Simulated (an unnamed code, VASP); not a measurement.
# SnH5: VASP beside the unnamed code

The input INCAR:

```
ALGO = Normal
EDIFF = 1E-6
EDIFFG = -0.04
ENCUT = 600
GGA = PE
IBRION = 2
ISIF = 3
ISMEAR = 0
LASPH = True
LCHARG = False
LREAL = False
LWAVE = False
NELM = 80
NSW = 90
PREC = Accurate
SIGMA = 0.1
```

File KPOINTS:

```
k-points
0
Gamma
  4 4 4
```

Contents of POSCAR:

```
SnH5
1.0
    0.0000000000      3.3456449000      3.3456449000
    3.3456449000      0.0000000000      3.3456449000
    3.3456449000      3.3456449000      0.0000000000
Sn H
1 5
Direct
    0.0000000000      0.0000000000      0.0000000000
    0.7500000000      0.7500000000      0.7500000000
    0.3750000000      0.3750000000      0.8750000000
    0.3750000000      0.8750000000      0.3750000000
    0.8750000000      0.3750000000      0.3750000000
    0.3750000000      0.3750000000      0.3750000000
```

Input for the unnamed code:

```yaml
crystal:
  lattice:
    - [0.0, 3.3456449, 3.3456449]
    - [3.3456449, 0.0, 3.3456449]
    - [3.3456449, 3.3456449, 0.0]
  atoms:
    - { symbol: Sn, position: [0.0, 0.0, 0.0] }
    - { symbol: H, position: [0.75, 0.75, 0.75] }
    - { symbol: H, position: [0.375, 0.375, 0.875] }
    - { symbol: H, position: [0.375, 0.875, 0.375] }
    - { symbol: H, position: [0.875, 0.375, 0.375] }
    - { symbol: H, position: [0.375, 0.375, 0.375] }
basis:
  ecutwfc: 420
kpoints:
  mp_grid: { grid: [4, 4, 4] }
hamiltonian:
  xc: pbe
scf:
  occupations: { method: gaussian, width: 0.1 }
  lower_state_search: "off"
output:
  forces: true
  stress: true
  eigenvalues: true
relax:
  adjacent_minimum: "off"
  f_tol: 0.04
  max_steps: 70
  cell: { stress_tol: 0.4 }
```

Change from the starting cell: species swapped into the ZrNi5 type (F-43m, No. 216).

Alike in both runs: task relaxation of cell and atoms; functional PBE; k mesh 4 × 4 × 4; occupations gaussian, width 0.1 eV; no spin polarisation.

|  | VASP | unnamed code |
| --- | --- | --- |
| version | VASP 6.6.1 | unnamed code |
| potentials or method | VASP PAW PBE potentials, release 64 (Sn_d, H) | scalar-relativistic, plane waves, PAW |
| plane-wave cutoff (eV) | 600 | 420 |
| valence electrons in the cell | 19 | 19 |

```tsv
	VASP	unnamed code	unnamed code less VASP
gap on the k mesh at the Fermi level, each at its own relaxed structure (eV)	none	none	-
relaxed volume (Å³/atom)	6.91	6.97	+0.050
relaxed cell length with the largest relative difference (Å)	3.886	3.895	+0.0094
energy change over the relaxation (meV/atom)	-441	-441	+0.3
```

A gap of «none» marks a metal or a gap that the smearing closes.

Caveats: the k mesh is coarse (spacing up to 0.41 Å⁻¹), so the values aren't converged; the volume moved by over 15 % (VASP).

How long it took:

- unnamed code: 8.7 s of wall time on 1 thread of an Arm Neoverse V2, started by `dft run input.yaml --threads 1 --pin off --max-ram 2560MiB --backend cpu --events-out ev --progress --plain --runs-dir out`.

Each time is that of a single run on a shared host, so it is rough. The unnamed code's time covers its whole relaxation, of 9 steps. The unnamed code was a development build. These times show the scale of the cost.
